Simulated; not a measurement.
# CsH (zincblende): zone-centre phonons and dielectric response

Perturbation theory with PBEsol in a PAW code on the PBEsol cell, ground state and force constants on a 6×6×6 mesh. No spin polarisation. The prototype was imposed, so other structures may be more stable.

Space group F-43m (No. 216), cubic; conventional cell a = 6.846 Å, 40.11 Å³ an atom. Cs is surrounded by 4 H at 2.96 Å; H is surrounded by 4 Cs at 2.96 Å.

```cif
data_structure
_symmetry_space_group_name_H-M 'F-43m'
_symmetry_Int_Tables_number 216
_cell_length_a 6.8464
_cell_length_b 6.8464
_cell_length_c 6.8464
_cell_angle_alpha 90.000
_cell_angle_beta 90.000
_cell_angle_gamma 90.000
_cell_volume 320.91
loop_
_atom_site_label
_atom_site_type_symbol
_atom_site_symmetry_multiplicity
_atom_site_Wyckoff_symbol
_atom_site_fract_x
_atom_site_fract_y
_atom_site_fract_z
_atom_site_occupancy
Cs1 Cs 4 a 0.00000 0.00000 0.00000 1
H1 H 4 d 0.25000 0.25000 0.75000 1
```

Optical modes without the longitudinal term:
```tsv
ω (cm⁻¹)	degeneracy	IR intensity, summed over the level ((D/Å)²/amu)
491	3	68.62
```

The optical mode at Γ lies at 491 cm⁻¹ without the longitudinal term. With the long-range field the highest mode reaches 686 cm⁻¹.

ε∞: 2.65 in all directions. With the ions relaxed, ε⁰ is 5.2 in all directions. Born charges, averaged over directions: Cs +1.00, H -1.00 e.

With one polar mode in a cubic crystal the Lyddane-Sachs-Teller relation applies: (ω_LO/ω_TO)² = (686.1/490.9)² = 1.953, and ε⁰/ε∞ = 5.170/2.647 = 1.953. The refractive index √ε∞ is 1.63.

For comparison, on the r2SCAN cell the mean ε∞ is 2.38 with r2SCAN (ground state on 6×6×6; least gap 3.14 eV in its run on 6×6×6 and the special points), 2.51 with PBE (ground state on 6×6×6; least gap 2.87 eV in its run on 6×6×6 and the special points).

Spin-orbit coupling is left out.

Cost: 8 timed runs behind this needed 2.6 to 18 s of wall time each (median 5.1 s), on 2 threads of Arm Neoverse V1. For example: PBE band structure (2 atoms), 2.6 s; PBEsol relaxation (2 atoms), 3.5 s; r2SCAN single point (2 atoms), 3.6 s; r2SCAN relaxation (2 atoms), 4.8 s; PBE relaxation (2 atoms), 5.4 s; PBEsol phonon run, 11 s. Launch command: `dft run input.yaml --threads 2 --pin off --max-ram 2211MiB --backend cpu --events-out ev --progress --plain --runs-dir out`. Each time covers all that its run computed. The hosts were shared, and the program was a development build.
